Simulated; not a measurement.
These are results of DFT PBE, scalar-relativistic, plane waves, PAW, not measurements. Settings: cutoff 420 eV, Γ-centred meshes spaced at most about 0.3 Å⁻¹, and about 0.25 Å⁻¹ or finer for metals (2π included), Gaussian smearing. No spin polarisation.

Temperature and zero-point effects are left out.

Two relaxed structures of Cu2Os:

A.

```
Cu Os
1.0
    -1.29389    1.29389    5.77746
     1.29389   -1.29389    5.77746
     1.29389    1.29389   -5.77746
Cu Os
2 1
Direct
  0.66982 0.66982 0.00000
  0.33018 0.33018 0.00000
  0.00000 0.00000 0.00000
```

B.

```
Cu Os
1.0
     0.00000    3.33800    3.33800
     3.33800    0.00000    3.33800
     3.33800    3.33800    0.00000
Cu Os
4 2
Cartesian
  4.1725 4.1725 4.1725
  4.1725 2.5035 2.5035
  2.5035 2.5035 4.1725
  2.5035 4.1725 2.5035
  0.0000 0.0000 0.0000
  1.6690 1.6690 1.6690
```

Task: Which would you expect to be lower, and how large is the difference?

Result: A is lower, by 95 meV/atom. A has Cu and Os ordered on fcc sites, space group I4/mmm (No. 139), 12.9 Å³/atom and no gap on its mesh; B has the cubic Laves (C15) type, space group Fd-3m (No. 227), 12.4 Å³/atom and no gap. Counting all near atoms (those within 1.25 times the shortest distance at each site; a plus sign parts nearer from farther groups), A has Cu 12, Os 12 and B has Cu 6+6, Os 16. The lower one is the more open, so pressure narrows the difference. Even the lower one lies +0.33 eV/atom against the reference forms of the elements (uncorrected), so neither is stable at this level. Both come from invented guesses. The lowest form computed isn't among them: it has space group R-3m (No. 166), 13.0 Å³/atom and lies 83 meV/atom below the best shown.

Spin–orbit coupling, which can matter for Os, is left out. Cells relaxed within their symmetry can be saddle points. Some candidate types were left out of the draw beforehand, so a known form may be missing.
